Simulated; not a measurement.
All numbers below come from DFT PBE, scalar-relativistic, plane waves, PAW. Cutoff 420 eV, Γ-centred meshes of about 0.25 Å⁻¹ or finer for metals and 0.3 Å⁻¹ for insulators (2π included), Gaussian smearing. No spin polarisation.

These are static total energies at zero pressure.

Two relaxed structures of Cs2Bi2B3Ir2:

1.

Space group P-3m1 (No. 164). a = 4.965 Å, b = 4.965 Å, c = 14.402 Å, α = 90.00°, β = 90.00°, γ = 120.00°
| atom | site | symmetry | x | y | z |
| --- | --- | --- | --- | --- | --- |
| Cs | 2d | 3m. | 0.6667 | 0.3333 | 0.3207 |
| B | 3e | .2/m. | 0.0000 | 0.5000 | 0.0000 |
| Bi | 2c | 3m. | 0.0000 | 0.0000 | 0.8410 |
| Ir | 2d | 3m. | 0.6667 | 0.3333 | 0.9103 |

2.

Space group P6/mmm (No. 191). a = 6.688 Å, b = 6.688 Å, c = 6.386 Å, α = 90.00°, β = 90.00°, γ = 120.00°
| atom | site | symmetry | x | y | z |
| --- | --- | --- | --- | --- | --- |
| Cs | 2e | 6mm | 0.0000 | 0.0000 | 0.7490 |
| B | 3g | mmm | 0.5000 | 0.0000 | 0.5000 |
| Bi | 2c | -6m2 | 0.3333 | 0.6667 | 0.0000 |
| Ir | 2d | -6m2 | 0.3333 | 0.6667 | 0.5000 |

Question: Which form is favoured at zero pressure, and by what margin per atom?

Answer: Cell 1 is lower, by 178 meV/atom. Cell 1 has space group P-3m1 (No. 164), 34.2 Å³/atom and no gap on its mesh; cell 2 has space group P6/mmm (No. 191), 27.5 Å³/atom and no gap. Counting B atoms around Bi, Cs and Ir (those within 1.25 times the shortest such distance or 1.15 times the sum of covalent radii; a plus sign parts nearer from farther groups; the shortest distance is added where it is long for a bond), cell 1 has Cs 3+6 from 4.8 Å, Bi 6 from 3.4 Å, Ir 3 and cell 2 has Cs 6, Bi 6 from 3.7 Å, Ir 3. The lower one is the more open, so pressure narrows the difference. Even the lower one lies +0.14 eV/atom against the reference forms of the elements (uncorrected), so neither is stable at this level. Both come from trial cells of a structure search.

These runs have no spin–orbit coupling, which can matter for Bi and Ir. Trial moments fell under 0.15 μB along the way in P-3m1 and P6/mmm; another start might hold them. With atoms moved at random, cell 1 came back. Cell 2 had no clear such test and can be a saddle point.

Wall time of the runs, where recorded: PBE single point (2 runs, 9 atoms), 54 to 92 s each on one thread; PBE cell relaxation (2 runs, 9 atoms), 60 s to 3.7 min each on one thread; PBE phonon run, 18 min on 3 threads. They ran on Intel Xeon at 2.5 GHz (Skylake/Cascade Lake). Launch command of the longest: `dft run input.yaml --threads 3 --pin off --max-ram 7680MiB --backend cpu --events-out ev --progress --plain --runs-dir out`. The times give a sense of scale, and aren't a controlled comparison. The hosts were shared, and the program was a development build.
